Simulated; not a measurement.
## Ca₂P (Amm2) at 2 levels of theory

One geometry, relaxed with PBE; plane waves with PAW potentials, scalar-relativistic. No spin polarisation. Gaps are the least over mesh and band path; pressure is positive in compression.

```xyz
6
Lattice="3.9907 0.0000 0.0000 0.0000 6.4775 3.4758 0.0000 -6.4775 3.4758" Properties=species:S:1:pos:R:3 pbc="T T T"
Ca    0.0000   -3.2400    4.9760
Ca    0.0000    0.0000    3.8375
Ca    0.0000    3.2400    4.9760
Ca    1.9953    0.0000    0.8039
P     1.9953   -1.9924    3.1337
P     1.9953    1.9924    3.1337
```

| level | cutoff (eV) | k mesh | gap (eV) | pressure (GPa) |
| --- | --- | --- | --- | --- |
| PBE | 420 | 10×6×6 | 0.08 | 0.0 |

What comes out on the same cell with r2SCAN?

```tsv
level	cutoff (eV)	k mesh	gap (eV)	pressure (GPa)
r2SCAN	500	10×6×6	0.21	-0.1
```

The structure comes from a generated guess; another structure or a mixture of phases may lie lower.

Timing: 3 of the runs behind this (inputs of 6 atoms) took 34 to 88 s of wall time each, on 4 threads of Arm Neoverse V2. The hosts were shared with other jobs. The program was a development build.
